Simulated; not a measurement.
An input:

```yaml
crystal:
  lattice:
    - [3.5923525742, 0.0, 0.0]
    - [-1.7961762871, 3.1110685886, 0.0]
    - [0.0, 0.0, 11.6463384419]
  atoms:
    - { symbol: Pr, position: [1.0, 0.0, 1.0], spin: 2.452 }
    - { symbol: Pr, position: [1.0, 0.0, 0.5], spin: 2.452 }
    - { symbol: Pr, position: [0.3333333333, 0.6666666667, 0.75], spin: 2.445 }
    - { symbol: Pr, position: [0.6666666667, 0.3333333333, 0.25], spin: 2.445 }
hamiltonian:
  xc: blyp
  pseudopotentials:
    kind: paw
    paw:
      Pr: "pseudopotentials/Pr.paw"
basis:
  ecutwfc: 420
  fft_grid_basis: typed
kpoints:
  mp_grid: { grid: [13, 13, 4], shift: [0, 0, 0] }
magnetization:
  spin_polarized: true
scf:
  occupations: { method: fermi_dirac, width: 0.05 }
output:
  stress: true
```

Output

```
band count auto-derived: 59 (N_el = 52.0; filled up to band 26; 38 by the electrons, moments and atoms)
Engine: dft, x86_64-unknown-linux-gnu
Pseudopotentials: kind: paw
Pseudopotential: Pr, paw, valence charge 13, recommended cutoff 420 eV (normal) 
Functional definition: BLYP
  parameter beta = 0.0042
  parameter a = 0.04918
  parameter b = 0.132
  parameter c = 0.2533
  parameter d = 0.349
  exchange = b88_x(beta = beta)
  correlation = lyp_c(a = a, b = b, c = c, d = d)
Crystal: 4 atoms, lattice volume = 130.160 Å³
Basis set: ecut = 420 eV, 2511 PW (Γ), exchange–correlation on 50×50×160 points (8 copies of the dense FFT grid, shifted against one another)
Bands: 59, of which v1, the nominal top of the filled ones, is band 26 counted from 1 (25 counted from 0)
Symmetry: 24 space group operations
Space group: P63/mmc (ITA 194), of the structure as read, at distance tolerance 5.1e-5 Å
Magnetic group: BNS 194.263 (UNI 1493), of the structure as read, at distance tolerance 5.1e-5 Å
k-points: 63 of 676
Non-local potential: Pr, projectors of the file, l = 0: 3, l = 1: 2, l = 2: 2, l = 3: 3
PAW form: soft (Blöchl's): semilocal exchange-correlation on the pseudo side does not see the compensation charge
PAW frozen core: Pr, regenerated for the run's functional, and the local potential with it (the file was generated under x = pbe(κ = 0.804, μ = 0.2195149727645171), c = pbe(β = 0.06672455060314922))
PAW one-centre angular grid: Pr, 590 points (default); XC on 64 Gauss nodes
Initial density: superposition of atomic densities (chi_scale 0.1, normalization cell)
Starting moments: Σ|m| = 9.794 μB on 4 of 4 sites
Initial wavefunctions: pseudopotential atomic-orbital guess
Functional: x = b88, c = lyp
iter 1 solved again at ethr=7.22e-4 eV; its pass at ethr=3.10e-3 eV (dr2=3.76e-1 eV) is discarded
SCF iter   1: F=—  HF=-27814.024467 eV  |F-HF|=—  |Δ(HF+E_count)|=         —  Δρ=3.43e-2 (↑3.03e-2 ↓3.43e-2)  dr2=3.80e-1  dr2_m=1.16e0  M=9.128 μB ∫|m|=9.128 μB  β_m=0.30  ethr=7.22e-4  ⟨swp⟩=1.2  Hψ=32464  notcnv=0
...
SCF iter   4: F=—  HF=-27816.129777 eV  |F-HF|=—  |Δ(HF+E_count)|=   4.95e-5  Δρ=2.28e-5 (↑2.28e-5 ↓1.09e-5)  dr2=6.64e-7  dr2_m=9.47e-8  M=10.082 μB ∫|m|=10.082 μB  ethr=4.09e-7  ⟨swp⟩=1.0  Hψ=15614  notcnv=0
SCF iter   5: F=-27816.129778 eV  HF=-27816.129778 eV  |F-HF|=4.36e-9  |Δ(HF+E_count)|=   4.11e-7  Δρ=2.36e-6 (↑2.36e-6 ↓1.30e-6)  dr2=6.46e-9  dr2_m=1.42e-9  M=10.083 μB ∫|m|=10.083 μB  ethr=1.92e-10  ⟨swp⟩=1.9  Hψ=19441  notcnv=0
SCF iter   6: F=-27816.129778 eV  HF=-27816.129778 eV  |F-HF|=4.34e-9  |Δ(HF+E_count)|=  7.64e-11  Δρ=2.36e-6 (↑2.36e-6 ↓1.31e-6)  dr2=6.44e-9  dr2_m=1.41e-9  M=10.083 μB ∫|m|=10.083 μB  ethr=1.24e-11  ⟨swp⟩=1.3  Hψ=22582  notcnv=0
SCF 2 converged in 6 iterations: F = -27816.129778 eV  dr2 = 6.44e-9
iter 1 solved again at ethr=1.24e-11 eV; its pass at ethr=3.10e-3 eV (dr2=6.44e-9 eV) is discarded
SCF iter   1: F=—  HF=-27816.129778 eV  |F-HF|=—  |Δ(HF+E_count)|=         —  Δρ=2.36e-6 (↑2.36e-6 ↓1.31e-6)  dr2=6.46e-9  dr2_m=1.41e-9  M=10.083 μB ∫|m|=10.083 μB  β_m=0.30  ethr=1.24e-11  ⟨swp⟩=3.0  Hψ=28117  notcnv=0
spin=Collinear: Kerker preconditioning applied to the charge; magnetization (m = ρ↑ − ρ↓) channel mixes plain (no charge-response kernel on spin).
SCF iter   2: F=—  HF=-27816.129778 eV  |F-HF|=—  |Δ(HF+E_count)|=   3.16e-9  Δρ=1.25e-5 (↑1.25e-5 ↓1.04e-6)  dr2=3.64e-7  dr2_m=4.69e-8  M=10.083 μB ∫|m|=10.083 μB  β_m=0.18  ethr=1.24e-11  ⟨swp⟩=5.1  Hψ=17251  notcnv=0  recentre
SCF iter   3: F=-27816.129778 eV  HF=-27816.129778 eV  |F-HF|=7.85e-8  |Δ(HF+E_count)|=   2.57e-9  Δρ=7.48e-6 (↑7.48e-6 ↓1.07e-6)  dr2=8.04e-8  dr2_m=1.63e-8  M=10.083 μB ∫|m|=10.083 μB  ethr=1.24e-11  ⟨swp⟩=1.3  Hψ=16199  notcnv=0
SCF 3 converged in 3 iterations: F = -27816.129778 eV  dr2 = 8.04e-8
Symmetry: 2 space group operations
k-points: 189 of 676 (time reversal used)
iter 1 solved again at ethr=1.55e-10 eV; its pass at ethr=1.92e-6 eV (dr2=8.03e-8 eV) is discarded
SCF iter   1: F=—  HF=-27816.129778 eV  |F-HF|=—  |Δ(HF+E_count)|=         —  Δρ=7.48e-6 (↑7.48e-6 ↓1.07e-6)  dr2=8.04e-8  dr2_m=1.63e-8  M=10.083 μB ∫|m|=10.083 μB  ethr=1.55e-10  ⟨swp⟩=1.0  Hψ=101095  notcnv=0
spin=Collinear: Kerker preconditioning applied to the charge; magnetization (m = ρ↑ − ρ↓) channel mixes plain (no charge-response kernel on spin).
SCF iter   2: F=—  HF=-27816.133503 eV  |F-HF|=—  |Δ(HF+E_count)|=   3.72e-3  Δρ=3.71e-3 (↑3.71e-3 ↓3.62e-4)  dr2=3.53e-2  dr2_m=3.82e-3  M=10.041 μB ∫|m|=10.041 μB  ethr=1.92e-6  ⟨swp⟩=1.0  Hψ=83859  notcnv=0
SCF iter   3: F=—  HF=-27816.135153 eV  |F-HF|=—  |Δ(HF+E_count)|=   1.65e-3  Δρ=1.81e-3 (↑1.81e-3 ↓2.83e-4)  dr2=9.76e-3  dr2_m=9.54e-4  M=10.068 μB ∫|m|=10.068 μB  ethr=1.92e-6  ⟨swp⟩=1.0  Hψ=63759  notcnv=0
SCF iter   4: F=—  HF=-27816.162437 eV  |F-HF|=—  |Δ(HF+E_count)|=   2.73e-2  Δρ=3.22e-2 (↑3.22e-2 ↓5.91e-4)  dr2=2.17e0  dr2_m=3.03e-1  M=10.149 μB ∫|m|=10.149 μB  ethr=1.92e-6  ⟨swp⟩=1.0  Hψ=64912  notcnv=0
SCF iter   5: F=—  HF=-27816.141386 eV  |F-HF|=—  |Δ(HF+E_count)|=   2.11e-2  Δρ=4.01e-3 (↑4.01e-3 ↓4.21e-4)  dr2=3.24e-2  dr2_m=4.66e-3  M=10.134 μB ∫|m|=10.134 μB  ethr=1.92e-6  ⟨swp⟩=1.0  Hψ=63884  notcnv=0
SCF iter   6: F=—  HF=-27816.146776 eV  |F-HF|=—  |Δ(HF+E_count)|=   5.39e-3  Δρ=2.62e-3 (↑2.62e-3 ↓2.85e-4)  dr2=9.23e-3  dr2_m=1.88e-3  M=10.087 μB ∫|m|=10.087 μB  ethr=1.92e-6  ⟨swp⟩=1.0  Hψ=64426  notcnv=0
SCF iter   7: F=—  HF=-27816.345933 eV  |F-HF|=—  |Δ(HF+E_count)|=   1.99e-1  Δρ=8.56e-2 (↑8.56e-2 ↓1.74e-3)  dr2=1.59e1  dr2_m=2.13e0  M=9.912 μB ∫|m|=9.912 μB  ethr=1.92e-6  ⟨swp⟩=1.0  Hψ=76233  notcnv=0
SCF iter   8: F=—  HF=-27816.157824 eV  |F-HF|=—  |Δ(HF+E_count)|=   1.88e-1  Δρ=6.23e-3 (↑6.23e-3 ↓7.47e-4)  dr2=5.60e-2  dr2_m=1.14e-2  M=10.007 μB ∫|m|=10.007 μB  ethr=1.92e-6  ⟨swp⟩=1.0  Hψ=67123  notcnv=0
SCF iter   9: F=—  HF=-27816.154288 eV  |F-HF|=—  |Δ(HF+E_count)|=   3.54e-3  Δρ=1.38e-3 (↑1.38e-3 ↓1.71e-4)  dr2=2.40e-3  dr2_m=5.56e-4  M=10.010 μB ∫|m|=10.010 μB  ethr=1.92e-6  ⟨swp⟩=1.0  Hψ=64317  notcnv=0
SCF iter  10: F=—  HF=-27816.212876 eV  |F-HF|=—  |Δ(HF+E_count)|=   5.86e-2  Δρ=4.86e-2 (↑4.86e-2 ↓8.39e-4)  dr2=5.28e0  dr2_m=6.90e-1  M=10.014 μB ∫|m|=10.014 μB  ethr=1.92e-6  ⟨swp⟩=1.0  Hψ=65698  notcnv=0
SCF iter  11: F=—  HF=-27816.159456 eV  |F-HF|=—  |Δ(HF+E_count)|=   5.34e-2  Δρ=3.86e-3 (↑3.86e-3 ↓2.41e-4)  dr2=5.58e-2  dr2_m=4.27e-3  M=10.012 μB ∫|m|=10.012 μB  ethr=1.92e-6  ⟨swp⟩=1.0  Hψ=65062  notcnv=0
```

The run was cut off at its time limit.

With an open f shell the SCF can settle in more than one state.

The BLYP equation of state behind this (4 atoms in its input) was stopped at its time limit after 11 min of wall time on 4 threads (processor not recorded). The program was a development build.
